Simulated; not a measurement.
# Pb: one cell under several functionals

Aim: hold the geometry of Pb and change the functional (LDA, PBEsol, r²SCAN), with LAPW and PAW, to see how pressure and electronic structure move. Some runs scale the volume too.

Computed with an electronic-structure code (DFT, scalar-relativistic, functionals as named in each step, unless a step's input says otherwise).

2 further runs of the same task are left out: 2 set aside as unsound or not needed.

## Step 1: The system as given

The structure is cubic, space group Fd-3m (No. 227). The conventional cell has a = 7.056 Å, b = 7.056 Å, c = 7.056 Å, α = 90.00°, β = 90.00°, γ = 90.00°. Around Pb (site symmetry -43m) lie 4 Pb at 3.06 Å.

Coordinates:

```
Pb
1.0
     0.00000    3.52780    3.52780
     3.52780    0.00000    3.52780
     3.52780    3.52780    0.00000
Pb
2
Direct
  0.00000 0.00000 0.00000
  0.25000 0.25000 0.25000
```

Atoms are numbered in the order of the input: Pb1, Pb2.

## Step 2: LDA, LAPW

Contents of input.yaml:

```yaml
crystal:
  lattice:
    - [0.0, 3.5278039657, 3.5278039657]
    - [3.5278039657, 0.0, 3.5278039657]
    - [3.5278039657, 3.5278039657, 0.0]
  atoms:
    - { symbol: Pb, position: [0.0, 0.0, 0.0] }
    - { symbol: Pb, position: [0.25, 0.25, 0.25] }
kpoints:
  mp_grid: { grid: [9, 9, 9] }
  band_path:
    path:
      - [0.0, 0.0, 0.0]
      - [0.5, 0.0, 0.5]
      - [0.625, 0.25, 0.625]
      - [0.375, 0.375, 0.75]
      - [0.0, 0.0, 0.0]
      - [0.5, 0.5, 0.5]
      - [0.5, 0.25, 0.75]
      - [0.5, 0.0, 0.5]
    npoints: 5
scf:
  occupations: { method: fermi_dirac, width: 0.05 }
hamiltonian:
  xc: lda
  pseudopotentials: { kind: all_electron, lapw: { basis_error: 0.0005 } }
output:
  forces: true
  stress: true
  eigenvalues: true
```

Started as:

```console
$ dft run input.yaml --threads 1 --pin off --max-ram 2048MiB --backend cpu --events-out ev --progress --plain --runs-dir out
```

## Step 3: LDA, PAW

Edit input.yaml of step 2 so:

```diff
@@ -25,3 +25,3 @@
   xc: lda
-  pseudopotentials: { kind: all_electron, lapw: { basis_error: 0.0005 } }
+  pseudopotentials: { kind: paw }
 output:
@@ -30 +30,6 @@
   eigenvalues: true
+  efg: { contact_densities: true }
+  write_density: true
+  write_potential: true
+  elf: true
+  volumetric_format: npy
```

## Step 4: LDA, LAPW, volume × 1.04

Contents of input.yaml:

```yaml
crystal:
  lattice:
    - [0.0, 3.5742277627, 3.5742277627]
    - [3.5742277627, 0.0, 3.5742277627]
    - [3.5742277627, 3.5742277627, 0.0]
  atoms:
    - { symbol: Pb, position: [0.0, 0.0, 0.0] }
    - { symbol: Pb, position: [0.25, 0.25, 0.25] }
kpoints:
  mp_grid: { grid: [9, 9, 9] }
scf:
  occupations: { method: fermi_dirac, width: 0.05 }
hamiltonian:
  xc: lda
  pseudopotentials: { kind: all_electron, lapw: { basis_error: 0.0005 } }
output:
  forces: true
  stress: true
  eigenvalues: true
```

## Step 5: LDA, PAW, volume × 1.04

Edit input.yaml of step 4 so:

```diff
@@ -14,3 +14,3 @@
   xc: lda
-  pseudopotentials: { kind: all_electron, lapw: { basis_error: 0.0005 } }
+  pseudopotentials: { kind: paw }
 output:
@@ -19 +19,6 @@
   eigenvalues: true
+  efg: { contact_densities: true }
+  write_density: true
+  write_potential: true
+  elf: true
+  volumetric_format: npy
```

## Step 6: PBEsol, LAPW

Contents of input.yaml:

```yaml
crystal:
  lattice:
    - [0.0, 3.5278039657, 3.5278039657]
    - [3.5278039657, 0.0, 3.5278039657]
    - [3.5278039657, 3.5278039657, 0.0]
  atoms:
    - { symbol: Pb, position: [0.0, 0.0, 0.0] }
    - { symbol: Pb, position: [0.25, 0.25, 0.25] }
kpoints:
  mp_grid: { grid: [9, 9, 9] }
  band_path:
    path:
      - [0.0, 0.0, 0.0]
      - [0.5, 0.0, 0.5]
      - [0.625, 0.25, 0.625]
      - [0.375, 0.375, 0.75]
      - [0.0, 0.0, 0.0]
      - [0.5, 0.5, 0.5]
      - [0.5, 0.25, 0.75]
      - [0.5, 0.0, 0.5]
    npoints: 5
scf:
  occupations: { method: fermi_dirac, width: 0.05 }
hamiltonian:
  xc: pbesol
  pseudopotentials: { kind: all_electron, lapw: { basis_error: 0.0005 } }
output:
  forces: true
  stress: true
  eigenvalues: true
```

## Step 7: PBEsol, PAW

Edit input.yaml of step 6 so:

```diff
@@ -25,3 +25,3 @@
   xc: pbesol
-  pseudopotentials: { kind: all_electron, lapw: { basis_error: 0.0005 } }
+  pseudopotentials: { kind: paw }
 output:
@@ -30 +30,2 @@
   eigenvalues: true
+  efg: { contact_densities: true }
```

## Step 8: r²SCAN, LAPW

Edit input.yaml of step 7 so:

```diff
@@ -24,4 +24,4 @@
 hamiltonian:
-  xc: pbesol
-  pseudopotentials: { kind: paw }
+  xc: r2scan
+  pseudopotentials: { kind: all_electron, lapw: { basis_error: 0.0005 } }
 output:
@@ -30,2 +30 @@
   eigenvalues: true
-  efg: { contact_densities: true }
```

## Step 9: r²SCAN, PAW

Edit input.yaml of step 8 so:

```diff
@@ -25,3 +25,3 @@
   xc: r2scan
-  pseudopotentials: { kind: all_electron, lapw: { basis_error: 0.0005 } }
+  pseudopotentials: { kind: paw }
 output:
@@ -30 +30,2 @@
   eigenvalues: true
+  efg: { contact_densities: true }
```

(Steps that only read results are left out.)

Before running it: what results should come out? Wanted: pressure, LDA; pressure, PBEsol; pressure, r²SCAN; pressure, LDA, LAPW, volume × 1.04.

**Answer**, as computed:

```
                          quantity      value
              pressure, LDA (LAPW)  -2.66 GPa
           pressure, PBEsol (LAPW)  -1.66 GPa
           pressure, r²SCAN (LAPW)  -1.21 GPa
pressure, LDA, LAPW, volume × 1.04  -3.37 GPa
```

LAPW pressures run LDA (-2.7 GPa) < PBEsol (-1.7 GPa) < r²SCAN (-1.2 GPa); a lower pressure means a smaller equilibrium volume. Over the pairs set side by side here (LDA, LDA, PBEsol, r²SCAN), PAW stays within 0.01 GPa of LAPW. Spin-orbit coupling is left out, though the cell holds Pb; in elements this heavy it can shift bands and gaps by tenths of an eV.

Timing: 8 timed runs behind this (inputs of 2 atoms) took 5.4 to 35 s of wall time each (median 16 s), on one thread of Arm Neoverse V1. The hosts were shared with other jobs. The program was a development build.
